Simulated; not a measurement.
RuCl2:

```
Ru Cl
1.0
     3.13540   -1.92206    0.00000
     3.13540    1.92206    0.00000
    -0.00617    0.00000    8.84314
Ru Cl
2 4
Direct
  0.00000 0.00000 0.00000
  0.00000 0.00000 0.50000
  0.68790 0.68790 0.14445
  0.68790 0.68790 0.64445
  0.31210 0.31210 0.35555
  0.31210 0.31210 0.85555
```

The cell comes from a database or a generator and needn't be the stable form of this composition.

The cell isn't the ideal one: another cell of the same crystal, with 6 atoms.

Below is the output of the program for this cell. Logs are shortened: lines on timing, memory, paths and dates and some standing lists are left out, and cuts for length are marked.

```text
Warning: RAYON_NUM_THREADS=2 ignored (pool sized by the plan → 2); use --threads N
Ru: projections on atomic orbitals take those of the free atom [Ar 3d10] 4s2 4p6 4d7 5s1, of charge +0.00 (hamiltonian.pseudopotentials.projection_atoms); the dataset's partial waves leave at most 8.1e-6 of an orbital's norm unspanned inside its sphere
Cl: projections on atomic orbitals take those of the free atom [Ne] 3s2 3p5, of charge +0.00 (hamiltonian.pseudopotentials.projection_atoms); the dataset's partial waves leave at most 2.1e-7 of an orbital's norm unspanned inside its sphere
Engine: dft, aarch64-unknown-linux-gnu
Pseudopotentials: kind: paw
Pseudopotential: Ru, paw, valence charge 16, recommended cutoff 500 eV (meta_gga), Ru.paw
Pseudopotential: Cl, paw, valence charge 7, recommended cutoff 500 eV (meta_gga), Cl.paw
Functional definition: r2SCAN
  parameter k0 = 0.174
  parameter k1 = 0.065
  parameter a1 = 4.9479
  exchange = r2scan_x(k0 = k0, k1 = k1, a1 = a1)
  correlation = r2scan_c
Crystal: 6 atoms, lattice volume = 106.585 Å³
Basis set: ecut = 500 eV, 2677 PW (Γ), exchange–correlation on 108×108×288 points (64 copies of the dense FFT grid, shifted against one another)
Bands: 37, of which v1, the nominal top of the filled ones, is band 30 counted from 1 (29 counted from 0)
Symmetry: 4 space group operations
Space group: C2/m (ITA 12), of the structure as read, at distance tolerance 4.7e-5 Å
Magnetic group: BNS 12.58 (UNI 65), of the structure as read, at distance tolerance 4.7e-5 Å
k-points: 26 of 72
Non-local potential: Ru, projectors of the file, l = 0: 3, l = 1: 2, l = 2: 2, l = 3: 1
Non-local potential: Cl, projectors of the file, l = 0: 2, l = 1: 2, l = 2: 2
PAW form: soft (Blöchl's): semilocal exchange-correlation on the pseudo side does not see the compensation charge
[... 134 lines left out ...]
  E_band       = -481.849880
  E_kinetic    = 1675.963595
  E_local      = -4818.700282  (includes V_loc(G=0)·N_el)
  E_nonlocal   = 811.298843
  E_hartree    = 1655.252213
  E_xc         = -782.327632
  E_vxc        = -1063.408151  (∫ρ·V_xc dr)
  E_hubbard    = 2.553014  (on-site DFT+U / exact-exchange correction)
  E_vhub       = -15.916852  (the Hubbard potential's part of the band-sum identity)
  E_paw        = -9628.388074  (= ΣΔE_a)
  E_vpaw       = -443.664119  (= ΣTr[D̂ρ^β])
  E_aug_tail   = 0.000368  (compensation charges beyond the density's cutoff)
  E_vtau       = 62.071646  (kinetic-family band-sum trace: ∫τ·v_τ [+ j·A + Jᵃ·Aᵃ] dr)
  E_ewald      = -5028.583715
  E_core_change = -1.167538  (= ΣΔE_core)
  E_smearing   = -0.000000  (= −TS)
  E_closure    = -0.000000  (closes the sum)
  Σ components = -16114.099207   (vs F -16114.099207, Δ=0.00e0)
--- Forces (eV/Å), atoms counted from 1 ---
  atom   1  Ru     0.00000000     0.00000000     0.00000000
  atom   2  Ru     0.00000000     0.00000000     0.00000000
  atom   3  Cl    -1.54832039    -0.00000034    -1.68013815
  atom   4  Cl    -1.54831909    -0.00000005    -1.68014500
  atom   5  Cl     1.54831909     0.00000005     1.68014500
  atom   6  Cl     1.54832039     0.00000034     1.68013815
  max |Σ_I F_I| component: 2.22e-16 eV/Å
--- Stress (GPa, compression-positive) ---
        6.493857      -0.000001      -7.181815
       -0.000000      -3.336461      -0.000001
       -7.181830      -0.000002       9.762820
  P = ⅓ Tr σ = 4.3067 GPa (43.067 kbar)
--- Band table (eV; the first three rows and the last of 80) ---
  k-point 0 ↑: bands = ["-63.9828", "-63.9825", "-33.3047", "-33.3046", "-33.2385", "-33.2385", "-33.1644", "-33.1630", "-7.8654", "-7.1357", "-6.5309", "-5.5172", "3.0489", "4.1890", "4.6622", "4.7547", "4.8420", "5.1811", "5.7432", "6.0577", "6.5046", "6.9377", "7.2632", "7.4311", "7.5869", "8.0416", "8.0526", "8.3549", "8.7398", "8.8243", "11.6409", "12.0898", "12.7295", "13.0201", "15.0491", "15.1103", "16.5723"]
  k-point 1 ↑: bands = ["-63.9826", "-63.9826", "-33.3047", "-33.3046", "-33.2385", "-33.2385", "-33.1637", "-33.1637", "-7.6101", "-7.6100", "-5.9202", "-5.9202", "3.6886", "3.6886", "4.4436", "4.4436", "4.7960", "4.7961", "6.7072", "6.7072", "6.8414", "6.8414", "7.2133", "7.2133", "7.4119", "7.4119", "8.1129", "8.1129", "8.8218", "8.8218", "12.1910", "12.1910", "12.5354", "12.5354", "15.5225", "15.5225", "16.4579"]
  k-point 2 ↑: bands = ["-63.9824", "-63.9822", "-33.3058", "-33.3057", "-33.2452", "-33.2451", "-33.1638", "-33.1624", "-7.6720", "-7.0424", "-6.4530", "-5.6448", "3.3321", "4.0944", "4.3069", "4.3245", "4.6884", "4.8240", "6.0486", "6.1872", "6.2278", "6.6511", "6.8087", "7.4364", "7.6432", "7.9016", "8.3307", "8.4580", "8.8297", "9.0777", "11.9944", "12.2066", "12.4866", "12.5746", "15.9097", "16.0830", "16.7491"]
  k-point 39 ↓: bands = ["-63.9809", "-63.9808", "-33.3253", "-33.3252", "-33.2607", "-33.2607", "-33.1585", "-33.1585", "-6.8440", "-6.8440", "-6.0356", "-6.0356", "3.0314", "3.0314", "4.3469", "4.3469", "4.6606", "4.6606", "5.6984", "5.6984", "6.1966", "6.1966", "6.9051", "6.9051", "7.5725", "7.5725", "8.4412", "8.4413", "8.5177", "8.5177", "12.2379", "12.2379", "12.7786", "12.7786", "16.4935", "16.4935", "17.2685"]
Occupation matrices written to <dir>
```

Q: What input gives this log?

A: Single point with r2SCAN+U, collinear spin, ferrimagnetic start. The files as run (others can give the same):

input.yaml
```yaml
crystal:
  lattice:
    - [3.13540055, -1.92206291, 0.0]
    - [3.13540055, 1.92206291, 0.0]
    - [-0.00617368, 0.0, 8.84314454]
  atoms:
    - { symbol: Ru, position: [0.0, 0.0, 0.0], spin: 1.0 }
    - { symbol: Ru, position: [0.0, 0.0, 0.5], spin: -0.5 }
    - { symbol: Cl, position: [0.6879, 0.6879, 0.14445] }
    - { symbol: Cl, position: [0.6879, 0.6879, 0.64445] }
    - { symbol: Cl, position: [0.3121, 0.3121, 0.35555] }
    - { symbol: Cl, position: [0.3121, 0.3121, 0.85555] }
hamiltonian:
  xc: r2scan
  pseudopotentials: { kind: paw }
  hubbard: { sites: [{ species: Ru, l: d, u_eff: 3.0 }] }
magnetization:
  spin_polarized: true
kpoints:
  mp_grid: { grid: [6, 6, 2] }
scf:
  occupations: { method: gaussian, width: 0.05 }
output:
  forces: true
  stress: true
  eigenvalues: true
  write_density: true
  write_potential: true
  elf: true
  volumetric_format: npy
```

Potentials or basis: built-in PAW.
Run with:
```bash
$ dft run input.yaml --threads 2 --pin off --max-ram 5632MiB --backend cpu --events-out ev --progress --plain --runs-dir out
```

Caveat: the magnetic or orbital state may not be the lowest; the PAW data sets come from PBE, with cores solved anew for the run's functional, which leaves a small shift of forces and pressure; forces of over 1 eV/Å show positions far from the minimum, so gaps and moduli don't describe the material at rest.

Time and hardware: the r2SCAN+U single point behind this (6 atoms in its input) took 6.1 min on 2 threads of Arm Neoverse V2, with a peak memory of 1.3 GiB. The host was shared, and the program was a development build.
